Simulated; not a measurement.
Input

```yaml
crystal:
  lattice:
    - [2.7642378017, 0.0, 0.0]
    - [-1.3821189008, 2.3939001583, 0.0]
    - [0.0, 0.0, 9.2321114657]
  atoms:
    - { symbol: Pt, position: [1.0, 1.0, 0.0] }
    - { symbol: Pt, position: [1.0, 1.0, 0.5] }
    - { symbol: Pt, position: [0.3333333333, 0.6666666667, 0.25] }
    - { symbol: Pt, position: [0.6666666667, 0.3333333333, 0.75] }
hamiltonian:
  xc: revpbe
  pseudopotentials:
    kind: paw
    paw:
      Pt: "pseudopotentials/Pt.paw"
basis:
  ecutwfc: 420
  fft_grid_basis: typed
kpoints:
  mp_grid: { grid: [15, 15, 4], shift: [0, 0, 0] }
magnetization:
  spin_polarized: false
scf:
  occupations: { method: fermi_dirac, width: 0.1 }
  lower_state_search: "off"
output:
  stress: true
```

and its output:

```
Engine: dft, x86_64-unknown-linux-gnu
Pseudopotentials: kind: paw
Pseudopotential: Pt, paw, valence charge 18, recommended cutoff 420 eV (normal) 
Functional definition: revPBE
  parameter kappa = 1.245
  parameter beta = 0.06672455060314922
  exchange = pbe_x(kappa = kappa, mu = beta*pi^2/3)
  correlation = pbe_c(beta = beta)
Crystal: 4 atoms, lattice volume = 61.092 Å³
Basis set: ecut = 420 eV, 1183 PW (Γ)
Bands: 44, of which v1, the nominal top of the filled ones, is band 36 counted from 1 (35 counted from 0)
Symmetry: 24 space group operations
Space group: P63/mmc (ITA 194), of the structure as read, at distance tolerance 3.9e-5 Å
k-points: 81 of 900
Non-local potential: Pt, projectors of the file, l = 0: 3, l = 1: 2, l = 2: 2, l = 3: 1
PAW form: soft (Blöchl's): semilocal exchange-correlation on the pseudo side does not see the compensation charge
PAW frozen core: Pt, regenerated for the run's functional, and the local potential with it (the file was generated under x = pbe(κ = 0.804, μ = 0.2195149727645171), c = pbe(β = 0.06672455060314922))
PAW one-centre angular grid: Pt, 590 points (default); XC on 64 Gauss nodes
Initial density: superposition of atomic densities (neutral atoms: chi_scale 0, normalization atom), corrected by the library's trained network
Initial wavefunctions: pseudopotential atomic-orbital guess
Functional: x = revpbe(κ = 1.245, μ = 0.2195149727645171), c = pbe(β = 0.06672455060314922)
SCF iter   1: F=—  HF=-50131.200348 eV  |F-HF|=—  |Δ(HF+E_count)|=         —  Δρ=5.42e-3  dr2=8.47e-3  ethr=1.77e-3  ⟨swp⟩=5.9  Hψ=12434  notcnv=0  defer=27
SCF iter   2: F=—  HF=-50131.204288 eV  |F-HF|=—  |Δ(HF+E_count)|=   3.94e-3  Δρ=2.85e-3  dr2=2.27e-3  ethr=1.18e-5  ⟨swp⟩=1.9  Hψ=5145  notcnv=0  defer=25
SCF iter   3: F=—  HF=-50131.205306 eV  |F-HF|=—  |Δ(HF+E_count)|=   1.02e-3  Δρ=3.63e-4  dr2=6.21e-5  ethr=3.15e-6  ⟨swp⟩=2.5  Hψ=4793  notcnv=0  defer=25
SCF iter   4: F=—  HF=-50131.205328 eV  |F-HF|=—  |Δ(HF+E_count)|=   2.18e-5  Δρ=6.90e-5  dr2=4.75e-6  ethr=8.62e-8  ⟨swp⟩=2.3  Hψ=4749  notcnv=0  defer=25
SCF iter   5: F=—  HF=-50131.205328 eV  |F-HF|=—  |Δ(HF+E_count)|=   1.98e-7  Δρ=1.93e-5  dr2=3.54e-7  ethr=6.60e-9  ⟨swp⟩=1.1  Hψ=3629  notcnv=0  defer=25
SCF iter   6: F=-50131.205328 eV  HF=-50131.205328 eV  |F-HF|=1.24e-10  |Δ(HF+E_count)|=   1.46e-8  Δρ=3.74e-6  dr2=5.36e-9  ethr=1.39e-10  ⟨swp⟩=4.0  Hψ=11368  notcnv=0
SCF 1 converged in 6 iterations: F = -50131.205328 eV  dr2 = 5.36e-9
SCF converged after 6 iterations
Free energy (F): -50131.205328 eV
Harris-Foulkes:  -50131.205328 eV  (|F-HF|=1.24e-10)
Internal energy: -50130.982725 eV  (E = F + TS)
E sigma→0 (E₀):  -50131.094026 eV
Entropy (-TS):   -0.222603 eV (-55.651 meV/atom)
Fermi energy:    23.088221 eV
--- Per-component energies (eV) ---
  E_band       = -531.619973
  E_kinetic    = 2552.381489
  E_local      = -5914.009503  (includes V_loc(G=0)·N_el)
  E_nonlocal   = 797.593453
  E_hartree    = 2198.019460
  E_xc         = -1048.616803
  E_vxc        = -1212.247144  (∫ρ·V_xc dr)
  E_paw        = -37854.784343  (= ΣΔE_a)
  E_vpaw       = -1151.376563  (= ΣTr[D̂ρ^β])
  E_aug_tail   = 0.000797  (compensation charges beyond the density's cutoff)
  E_ewald      = -10861.459223
  E_core_change = -0.108051  (= ΣΔE_core)
  E_smearing   = -0.222603  (= −TS)
  E_closure    = -0.000000  (closes the sum)
  Σ components = -50131.205328   (vs F -50131.205328, Δ=0.00e0)
--- Stress (GPa, compression-positive) ---
       10.498746       0.000000       0.000000
        0.000000      10.498746       0.000000
        0.000000       0.000000      10.436698
  P = ⅓ Tr σ = 10.4781 GPa (104.781 kbar)
```

Run time: the revPBE equation of state behind this (4 atoms in its input) took 3.5 s on 2 threads (processor not recorded). The program was a development build.
